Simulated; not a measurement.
A relaxed cell of Hf₃Al₂N₅ is given with its symmetry left out. The cell was found from a structure generator's guess, not taken from experiment.

The calculation used DFT PBE, scalar-relativistic, plane waves, PAW. Cutoff 420 eV, Γ-centred mesh, Gaussian smearing, no spin polarisation.

```xyz
10
Lattice="-1.5624 1.5624 11.0641 1.5624 -1.5624 11.0641 1.5624 1.5624 -11.0641" Properties=species:S:1:pos:R:3 pbc="T T T"
Hf    0.0000    0.0000    0.0000
Hf    0.0000    0.0000    4.4725
Hf    0.0000    0.0000   17.6558
Al    0.0000    0.0000   13.2896
Al    0.0000    0.0000    8.8386
N     0.0000    0.0000    2.1694
N     0.0000    0.0000   15.2194
N     0.0000    0.0000    6.9088
N     0.0000    0.0000   19.9588
N     0.0000    0.0000   11.0641
```

Formation energies are uncorrected and refer to the elements' standard structures at the same level (N₂ as a molecule).

Task: Find its symmetry and describe it.

Result: I4/mmm (No. 139), with Hf and Al ordered on rock salt sites. Conventional cell: a = 3.125 Å, c = 22.128 Å. Hf on a site of symmetry 4/mmm has 6 N at 2.17–2.21 Å, 4 Hf at 3.12 Å and 8 Al at 3.14 Å; Hf on a site of symmetry 4mm has 6 N at 2.23–2.44 Å, 8 Hf at 3.06–3.12 Å and 4 Al at 3.15 Å; around Al lie 1 N at 1.93 Å, 5 N at 2.21–2.23 Å, 4 Al at 3.12 Å and 8 Hf at 3.14–3.15 Å; N on a site of symmetry 4mm has 1 Hf at 2.17 Å, 4 Al at 2.21 Å and 1 Hf at 2.30 Å; 2 more sites not described.

Task: How far does it lie from the elements in energy?

Result: −1.27 eV/atom.

Task: Is it a metal?

Result: Yes, bands cross the Fermi level on the 16×16×16 mesh.

The last run used a 16×16×16 mesh for its 10-atom cell and Gaussian smearing of 0.10 eV. These runs have no spin–orbit coupling, which can matter for Hf. Symmetry constrained the relaxation, so the result can be a saddle point. Another cell of Hf3Al2N5 relaxed alike, in R-3m, lies 74 meV/atom lower, so this cell isn't the stable form at this level.

Wall-clock times with 10 atoms in the input, where recorded: PBE single point, 7.1 s; PBE cell relaxation (3 runs), 68 s to 2.4 min each. They ran on 4 threads of Intel Xeon at 2.6 GHz (Ice Lake) or Intel Xeon at 2.8 GHz (Skylake/Cascade Lake). Launch command: `dft run input.yaml --threads 4 --pin off --max-ram 8192MiB --backend cpu --events-out ev --progress --plain --runs-dir out`. Each time covers all that its run computed. The hosts were shared, so the times are rough. The program was a development build.
